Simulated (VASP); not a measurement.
# Re (an interface model) in VASP: a series of runs

Runs on Re (an interface model). Level: PBE. Tasks: relaxation of cell and atoms, single point.

Everything below comes from runs of VASP 6.6.1. Logs are shortened: lines on timing, memory, paths and dates and some standing lists are left out, and cuts for length are marked.

## (1) The crystal as given

The cell holds a interface, 4 atoms: a = 2.776 Å, b = 2.776 Å, c = 8.951 Å, α = 90.00°, β = 90.00°, γ = 120.00°.

The cell was built by a generator and needn't be a form met in nature.

## (2) Relaxation of cell and atoms, PBE

INCAR

```
ALGO     = Normal         # electronic algorithm
EDIFF    = 1E-7           # SCF threshold, eV
EDIFFG   = -0.01          # ionic threshold
ENCUT    = 700            # plane-wave cutoff, eV
GGA      = PE             # functional
IBRION   = 2              # ionic algorithm
ISIF     = 3              # what is computed and relaxed
ISMEAR   = 1              # smearing method
KPAR     = 2            
LASPH    = T              # aspherical terms in the spheres
LATTICE_CONSTRAINTS= .FALSE. .FALSE. .TRUE.
LCHARG   = F              # write CHGCAR
LREAL    = F              # projectors in reciprocal space
LWAVE    = F              # write WAVECAR
NELM     = 120            # most SCF steps
NSW      = 90             # ionic steps
PREC     = Accurate       # precision mode
SIGMA    = 0.1            # smearing width, eV
```

KPOINTS

```
k-points
0
Gamma
  19 19 9
```

POSCAR

```
Re
1.0
    2.7758849300      0.0000000000      0.0000000000
   -1.3879424600      2.4039868500      0.0000000000
    0.0000000000      0.0000000000      8.9512231300
Re
4
Direct
    0.0000000000      0.0000000000      0.0000000000
    0.3333330000      0.6666670000      0.2500000000
    0.6666670000      0.3333330000      0.5000000000
    0.3333330000      0.6666670000      0.7500000000
```

Potentials or basis: VASP PAW PBE potentials, release 64 (Re).

Started as:

```
cat potpaw_PBE.64/Re/POTCAR > POTCAR
mpirun -np 2 vasp_std > vasp.out
```

OUTCAR:

```text
EDIFF = 1E-7
   EDIFFG = -0.01
   ENCUT = 700
   GGA = PE
   IBRION = 2
   ISIF = 3
   ISMEAR = 1
   LASPH = T
   LREAL = F
   NELM = 120
   NSW = 90
   PREC = Accurate

 ion  position               nearest neighbor table
   1  0.000  0.000  0.000-   2 2.75   4 2.75   2 2.75   4 2.75   2 2.75   4 2.75
   2  0.333  0.667  0.250-   3 2.75   1 2.75   3 2.75   1 2.75   1 2.75   3 2.75
   3  0.667  0.333  0.500-   2 2.75   4 2.75   2 2.75   4 2.75   2 2.75   4 2.75
   4  0.333  0.667  0.750-   3 2.75   1 2.75   3 2.75   1 2.75   1 2.75   3 2.75

  LATTYP: Found a hexagonal cell.
 ALAT       =     2.7758849300
 C/A-ratio  =     3.2246376762

  Lattice vectors:

 A1 = (   2.7758849300,   0.0000000000,   0.0000000000)
 A2 = (  -1.3879424600,   2.4039868500,   0.0000000000)
 A3 = (   0.0000000000,   0.0000000000,   8.9512231300)

Analysis of symmetry for initial positions (statically):
=====================================================================
 Subroutine PRICEL returns:
 Original cell was already a primitive cell.

 Routine SETGRP: Setting up the symmetry group for a
 hexagonal supercell.

 Subroutine GETGRP returns: Found 24 space group operations
 (whereof 12 operations were pure point group operations)
 out of a pool of 24 trial point group operations.

The static configuration has the point symmetry D_3h.
 The point group associated with its full space group is D_6h.

Analysis of symmetry for dynamics (positions and initial velocities):
=====================================================================
 Subroutine PRICEL returns:
 Original cell was already a primitive cell.

 Routine SETGRP: Setting up the symmetry group for a
 hexagonal supercell.

 Subroutine GETGRP returns: Found 24 space group operations
 (whereof 12 operations were pure point group operations)
 out of a pool of 24 trial point group operations.

The dynamic configuration has the point symmetry D_3h.
 The point group associated with its full space group is D_6h.

 Subroutine INISYM returns: Found 24 space group operations
 (whereof 12 operations are pure point group operations),
 and found     1 'primitive' translations

----------------------------------------------------------------------------------------

                                     Primitive cell

  volume of cell :      59.7332

  direct lattice vectors                    reciprocal lattice vectors
     2.775884930  0.000000000  0.000000000     0.360245480  0.207987826  0.000000000
    -1.387942460  2.403986850  0.000000000     0.000000000  0.415975653  0.000000000
     0.000000000  0.000000000  8.951223130     0.000000000  0.000000000  0.111716576

  length of vectors
     2.775884930  2.775884912  8.951223130     0.415975650  0.415975653  0.111716576

  position of ions in fractional coordinates (direct lattice)
     0.000000000  0.000000000  0.000000000
     0.333333000  0.666667000  0.250000000
     0.666667000  0.333333000  0.500000000
     0.333333000  0.666667000  0.750000000

  ion indices of the primitive-cell ions
   primitive index   ion index
                 1           1
                 2           2
                 3           3
                 4           4

----------------------------------------------------------------------------------------

 KPOINTS: k-points

Automatic generation of k-mesh.
 Grid dimensions read from file:
 generate k-points for:   19   19    9

 Generating k-lattice:

  Cartesian coordinates                     Fractional coordinates (reciprocal lattice)
     0.018960288  0.010946728  0.000000000     0.052631579 -0.000000000  0.000000000
     0.000000000  0.021893455  0.000000000     0.000000000  0.052631579  0.000000000
     0.000000000  0.000000000  0.012412953     0.000000000  0.000000000  0.111111111

  Length of vectors
     0.021893455  0.021893455  0.012412953

  Shift w.r.t. Gamma in fractional coordinates (k-lattice)
     0.000000000  0.000000000  0.000000000

 Subroutine IBZKPT returns following result:
 ===========================================

 Found    200 irreducible k-points:

 Following reciprocal coordinates:
            Coordinates               Weight
  0.000000  0.000000  0.000000      1.000000
  0.052632 -0.000000  0.000000      6.000000
  0.105263 -0.000000  0.000000      6.000000
  0.157895  0.000000  0.000000      6.000000
  0.210526  0.000000  0.000000      6.000000
  0.263158 -0.000000  0.000000      6.000000
[... 16 lines left out ...]
  0.263158  0.105263  0.000000     12.000000
  0.315789  0.105263  0.000000     12.000000
 [... further k-points ...]
   k-points           NKPTS =    200   k-points in BZ     NKDIM =    200   number of bands    NBANDS=     18
   number of dos      NEDOS =    301   number of ions     NIONS =      4
   total plane-waves  NPLWV =  46080
   dimension x,y,z NGX =    24 NGY =   24 NGZ =   80
   dimension x,y,z NGXF=    48 NGYF=   48 NGZF=  160
   ions per type =               4
   NGX,Y,Z   is equivalent  to a cutoff of  14.37, 14.37, 14.86 a.u.
   NGXF,Y,Z  is equivalent  to a cutoff of  28.75, 28.75, 29.72 a.u.
 SYSTEM =  unknown system
   PREC   = accura    normal or accurate (medium, high low for compatibility)
   ISTART =      0    job   : 0-new  1-cont  2-samecut
   ICHARG =      2    charge: 1-file 2-atom 10-const
   ISPIN  =      1    spin polarized calculation?
   LNONCOLLINEAR =      F non collinear calculations
   LSORBIT =      F    spin-orbit coupling
   LASPH  =      T    aspherical Exc in radial PAW
   ENCUT  =  700.0 eV  51.45 Ry    7.17 a.u.   5.99  5.99 19.31*2*pi/ulx,y,z
   NELM   =    120;   NELMIN=  2; NELMDL= -5     # of ELM steps
   EDIFF  = 0.1E-06   stopping-criterion for ELM
   LREAL  =      F    real-space projection
   EDIFFG = -.1E-01   stopping-criterion for IOM
   NSW    =     90    number of steps for IOM
   IBRION =      2    ionic relax: 0-MD 1-quasi-New 2-CG
   NFREE  =      1    steps in history (QN), initial steepest desc. (CG)
   ISIF   =      3    stress and relaxation
   ISYM   =      2    0-nonsym 1-usesym 2-fastsym
   POTIM  = 0.5000    time-step for ionic-motion
   TEBEG  =    0.0;   TEEND  =   0.0 temperature during run
   PSTRESS=    0.0 pullay stress
   NELECT =      28.0000    total number of electrons
   NUPDOWN=      -1.0000    fix difference up-down
   EMIN   =  10.00;   EMAX   =-10.00  energy-range for DOS
   EFERMI =   0.00;   METHOD = LEGACY
   ISMEAR =     1;   SIGMA  =   0.10  broadening in eV -4-tet -1-fermi 0-gaus
   EFERMI_NEDOS =   21; number of points for ismear=-14 and -15
   IALGO  =     38    algorithm
   IMIX   =      4    mixing-type and parameters
     AMIX     =   0.40;   BMIX     =  1.00
     AMIX_MAG =   1.60;   BMIX_MAG =  1.00
  volume/ion in A,a.u.               =      14.93       100.77
  Fermi-wavevector in a.u.,A,eV,Ry     =   1.271712  2.403188 22.004051  1.617252
  Thomas-Fermi vector in A             =   2.404630
   LORBIT       =      0    0 simple, 1 ext, 2 COOP (PROOUT), +10 PAW based schemes
   GGA     = PE    functional components
   LHFCALC =     F    Hartree Fock is set to
   AEXX    =    0.0000 exact exchange contribution
   IVDW    =     0    specifies the selected vdW correction
   LEPSILON=     F    determine dielectric tensor
   LRPA    =     F    only Hartree local field effects (RPA)
 conjugate gradient relaxation of ions
 non-spin polarized calculation
 Methfessel and Paxton  Order N= 1 SIGMA  =   0.10
  energy-cutoff  :      700.00
  volume of cell :       59.73
 maximum number of plane-waves:      2552
 NGX is ok and might be reduce to    24
   NGX = 11   NGY = 11   NGZ = 39

--------------------------------------- Ionic step        1  -------------------------------------------

 number of electron      27.9999999 magnetization

 Free energy of the ion-electron system (eV)
  ---------------------------------------------------
  ext. energy  EPLUGINS =         0.00000000
  ---------------------------------------------------
  free energy    TOTEN  =       -49.70521164 eV

  energy without entropy =      -49.70477477  energy(sigma->0) =      -49.70506602

------------------------ aborting loop because EDIFF is reached ----------------------------------------

  FORCE on cell =-STRESS in cart. coord.  units (eV):
  Direction    XX          YY          ZZ          XY          YZ          ZX
  --------------------------------------------------------------------------------------
  -------------------------------------------------------------------------------------
  Total       -0.0496696     -0.0496696     -0.1398425     -0.0000000     -0.0000000      0.0000000
  in kB       -1.3322483     -1.3322483     -3.7508865     -0.0000000     -0.0000000      0.0000000
  external PRESSURE =      -2.1384610 kB  Pullay stress =       0.0000000 kB
[... 61 lines left out ...]
  energy  without entropy=      -49.7044391856  energy(sigma->0) =      -49.70487884

--------------------------------------- Ionic step        3  -------------------------------------------

 number of electron      27.9999999 magnetization

 Free energy of the ion-electron system (eV)
  ---------------------------------------------------
  ext. energy  EPLUGINS =         0.00000000
  ---------------------------------------------------
  free energy    TOTEN  =       -49.70525463 eV

  energy without entropy =      -49.70473856  energy(sigma->0) =      -49.70508261

 E-fermi :   7.8154     XC(G=0): -13.6511

 val. band max:        7.8145066647   @ k =   0.3158   0.2632   0.0000
 cond. band min:       7.8170403804   @ k =   0.3158   0.1053   0.1111
 fundamental gap:      0.0025337157
 Fermi energy:         7.8154125304

 k-point     1 :       0.0000    0.0000    0.0000
  band No.  band energies     occupation
      1      -2.0580      2.00000
      2       0.2340      2.00000
      3       0.3162      2.00000
      4       1.2103      2.00000
      5       5.3143      2.00000
      6       5.4110      2.00000
[... 10 lines left out ...]
     17       8.4186     -0.00000
     18       8.4186     -0.00000
[... 466 lines left out ...]
      2       1.8205      2.00000
      3       2.3024      2.00000
      4       2.8118      2.00000
      5       3.6975      2.00000
      6       3.7454      2.00000
[... 10 lines left out ...]
     17      10.6553      0.00000
     18      10.7379      0.00000

 [... further k-points ...]
[... 5 lines left out ...]
  --------------------------------------------------------------------------------------
  -------------------------------------------------------------------------------------
  Total       -0.0001840     -0.0001840      0.0134299     -0.0000000      0.0000000     -0.0000000
  in kB       -0.0049376     -0.0049376      0.3604321     -0.0000000      0.0000000     -0.0000000
  external PRESSURE =       0.1168523 kB  Pullay stress =       0.0000000 kB
[... 19 lines left out ...]
  FREE ENERGIE OF THE ION-ELECTRON SYSTEM (eV)
  ---------------------------------------------------
  free  energy   TOTEN  =       -49.7052546289 eV

  energy  without entropy=      -49.7047385609  energy(sigma->0) =      -49.70508261

 reached required accuracy - stopping structural energy minimisation
```

Wall time 3.2 min (2 MPI ranks of AMD EPYC 9R45 (Zen 5), shared host); peak memory 0.39 GiB.

Results:

| Quantity | Value |
| --- | --- |
| Free energy | -49.7053 eV |
| Relaxed volume | 14.92 Å³/atom |
| Relaxed cell | a = 2.776 Å, b = 2.776 Å, c = 8.946 Å, α = 90.00°, β = 90.00°, γ = 120.00° |
| Space group after relaxing (to 0.05 Å) | P6_3/mmc (No. 194) |
| Energy gained by relaxing | 0.0 meV/atom |
| Ionic steps | 3 |
| Pressure after relaxing | 0.0 GPa |

Final structure:
```
CELL_PARAMETERS angstrom
2.77588 0.00000 0.00000
-1.38794 2.40399 0.00000
0.00000 0.00000 8.94592
ATOMIC_POSITIONS crystal
Re 0.00000 0.00000 0.00000
Re 0.33333 0.66667 0.25000
Re 0.66667 0.33333 0.50000
Re 0.33333 0.66667 0.75000
```

Caveat: the bands computed are all filled at some k points, so no gap is given. The run has no spin-orbit coupling, so splittings on Re are missing.

## (3) Single point, PBE

INCAR

```
PREC = Accurate
ENCUT = 700
EDIFF = 1E-7
ISMEAR = 1
SIGMA = 0.1
LREAL = F
LASPH = T
NELM = 80
ALGO = Normal
ISIF = 2
LWAVE = F
LCHARG = T
GGA = PE
LVHAR = T
NBANDS = 22
KPAR = 2
```

KPOINTS

```
Automatic mesh
0
Gamma
  19 19 9
```

POSCAR

```
Re                                      
1.0
    2.7758849300      0.0000000000      0.0000000000
   -1.3879424600      2.4039868500      0.0000000000
    0.0000000000      0.0000000000      8.9459178812
  Re            
     4
Direct
     0.0000000000000000    0.0000000000000000    0.0000000000000000
     0.3333330000000032    0.6666669999999968    0.2500000000000000
     0.6666669999999968    0.3333330000000032    0.5000000000000000
     0.3333330000000032    0.6666669999999968    0.7500000000000000
```

Potentials or basis: VASP PAW PBE potentials, release 64 (Re).

Started as:

```
cat potpaw_PBE.64/Re/POTCAR > POTCAR
mpirun -np 2 vasp_std > vasp.out
```

OUTCAR:

```text
PREC = Accurate
   ENCUT = 700
   EDIFF = 1E-7
   ISMEAR = 1
   LREAL = F
   LASPH = T
   NELM = 80
   ISIF = 2
   GGA = PE

 ion  position               nearest neighbor table
   1  0.000  0.000  0.000-   2 2.75   4 2.75   2 2.75   4 2.75   2 2.75   4 2.75
   2  0.333  0.667  0.250-   3 2.75   1 2.75   3 2.75   1 2.75   1 2.75   3 2.75
   3  0.667  0.333  0.500-   2 2.75   4 2.75   2 2.75   4 2.75   2 2.75   4 2.75
   4  0.333  0.667  0.750-   3 2.75   1 2.75   3 2.75   1 2.75   1 2.75   3 2.75

  LATTYP: Found a hexagonal cell.
 ALAT       =     2.7758849300
 C/A-ratio  =     3.2227264843

  Lattice vectors:

 A1 = (   2.7758849300,   0.0000000000,   0.0000000000)
 A2 = (  -1.3879424600,   2.4039868500,   0.0000000000)
 A3 = (   0.0000000000,   0.0000000000,   8.9459178812)

Analysis of symmetry for initial positions (statically):
=====================================================================
 Subroutine PRICEL returns:
 Original cell was already a primitive cell.

 Routine SETGRP: Setting up the symmetry group for a
[... 169 lines left out ...]
  ext. energy  EPLUGINS =         0.00000000
  ---------------------------------------------------
  free energy    TOTEN  =       -49.70525206 eV

  energy without entropy =      -49.70473591  energy(sigma->0) =      -49.70508001

 E-fermi :   7.8154     XC(G=0): -13.6511

 val. band max:        7.8144960397   @ k =   0.3158   0.2632   0.0000
 cond. band min:       7.8170392813   @ k =   0.3158   0.1053   0.1111
 fundamental gap:      0.0025432415
 Fermi energy:         7.8154042661

 k-point     1 :       0.0000    0.0000    0.0000
  band No.  band energies     occupation
      1      -2.0580      2.00000
      2       0.2340      2.00000
      3       0.3162      2.00000
      4       1.2102      2.00000
      5       5.3143      2.00000
      6       5.4110      2.00000
[... 589 lines left out ...]
     21      11.6814      0.00000
     22      12.2248      0.00000

 [... further k-points ...]
[... 5 lines left out ...]
  --------------------------------------------------------------------------------------
  -------------------------------------------------------------------------------------
  Total        0.0006551      0.0006551      0.0107501      0.0000000     -0.0000000     -0.0000000
  in kB        0.0175819      0.0175819      0.2885119      0.0000000     -0.0000000     -0.0000000
  external PRESSURE =       0.1078919 kB  Pullay stress =       0.0000000 kB

 VOLUME and BASIS-vectors are now :
 -----------------------------------------------------------------------------
  energy-cutoff  :      700.00
  volume of cell :       59.70
      direct lattice vectors                 reciprocal lattice vectors
     2.775884930  0.000000000  0.000000000     0.360245480  0.207987826  0.000000000
    -1.387942460  2.403986850  0.000000000     0.000000000  0.415975653  0.000000000
     0.000000000  0.000000000  8.945917881     0.000000000  0.000000000  0.111782828

 POSITION                                       TOTAL-FORCE (eV/Angst)
 -----------------------------------------------------------------------------------
      0.00000      0.00000      0.00000         0.000000      0.000000     -0.000000
     -0.00000      1.60266      2.23648         0.000000      0.000000      0.000000
      1.38794      0.80133      4.47296        -0.000000      0.000000     -0.000000
     -0.00000      1.60266      6.70944        -0.000000      0.000000      0.000000
 -----------------------------------------------------------------------------------
    total drift:                                0.000046     -0.000027      0.000000

  FREE ENERGIE OF THE ION-ELECTRON SYSTEM (eV)
  ---------------------------------------------------
  free  energy   TOTEN  =       -49.7052520619 eV

  energy  without entropy=      -49.7047359072  energy(sigma->0) =      -49.70508001
```

stdout:

```text
POSCAR found type information on POSCAR Re
 POSCAR found :  1 types and       4 ions
 scaLAPACK will be used
 LDA part: xc-table for (Slater+PW92), standard interpolation
 POSCAR, INCAR and KPOINTS ok, starting setup
 FFT: planning ... GRIDC
 FFT: planning ... GRID_SOFT
 FFT: planning ... GRID
 WAVECAR not read
 entering main loop
```

It took 1.8 min on 2 MPI ranks of AMD EPYC 9R45 (Zen 5), shared host; peak memory 0.41 GiB.

Results:

* Free energy: -49.7053 eV
* Pressure: 0.0 GPa
* Band gap on the k mesh: none (metal or under the smearing width)

Levels at points of the mesh, in eV from the Fermi level:
| k point | band 11 | band 12 | band 13 | band 14 | band 15 | band 16 | band 17 | band 18 |
| --- | --- | --- | --- | --- | --- | --- | --- | --- |
| (0.00, 0.00, 0.00) | -1.59 | -1.21 | -1.21 | -1.11 | -1.11 | 0.50 | 0.60 | 0.60 |
